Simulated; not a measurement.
Computed with DFT PBE, scalar-relativistic, plane waves, PAW. All cells share a 420 eV cutoff and Γ-centred k meshes spaced about 0.3 Å⁻¹ or finer (0.25 for metals, 2π included). No spin polarisation.

These are static total energies at zero pressure.

Compare these two cells of ZrWSe3, each relaxed at this level.

A. Space group R-3 (No. 148), trigonal, a = 6.456 Å, c = 18.193 Å. Zr is surrounded by 6 Se at 2.71–2.72 Å and 1 W at 2.90 Å; around W lie 6 Se at 2.58–2.59 Å and 1 Zr at 2.90 Å; Se is surrounded by 2 W at 2.58–2.59 Å and 2 Zr at 2.71–2.72 Å.

B. Space group R3c (No. 161), trigonal, a = 6.400 Å, c = 18.368 Å. Around Zr lie 6 Se at 2.67–2.69 Å, 1 W at 2.96 Å and 3 W at 3.70 Å; W is surrounded by 6 Se at 2.60–2.61 Å, 1 Zr at 2.96 Å and 3 Zr at 3.70 Å; Se has 2 W at 2.60–2.61 Å and 2 Zr at 2.67–2.69 Å.

Question: Which placement of the atoms is lower in energy, and by how much?

Answer: B is lower, by 29 meV/atom. The two share one framework of sites and differ in which element sits where. A has space group R-3 (No. 148), 21.9 Å³/atom and no gap on its mesh; B has space group R3c (No. 161), 21.7 Å³/atom and no gap. Counting Se atoms around W and Zr (those within 1.25 times the shortest such distance or 1.15 times the sum of covalent radii, 1.27 where that leaves under three), A and B both have Zr 6, W 6. Both come from trial cells of a structure search.

For metals, differences of a few meV/atom aren't resolved. These runs have no spin–orbit coupling, which can matter for W. The zero gap of R3c may come from the functional, which often closes small gaps, or the cell may be a true semimetal. Cells relaxed within their symmetry can be saddle points.

Timing: of two of the runs behind this (PBE cell relaxation; inputs of 10 atoms), the shorter took 6.5 min of wall time and the longer 7.8 min, on one thread of Arm Neoverse V1. Launch command: `dft run input.yaml --threads 1 --pin off --max-ram 2560MiB --backend cpu --events-out ev --progress --plain --runs-dir out`. The hosts were shared, so the times are rough. The program was a development build.
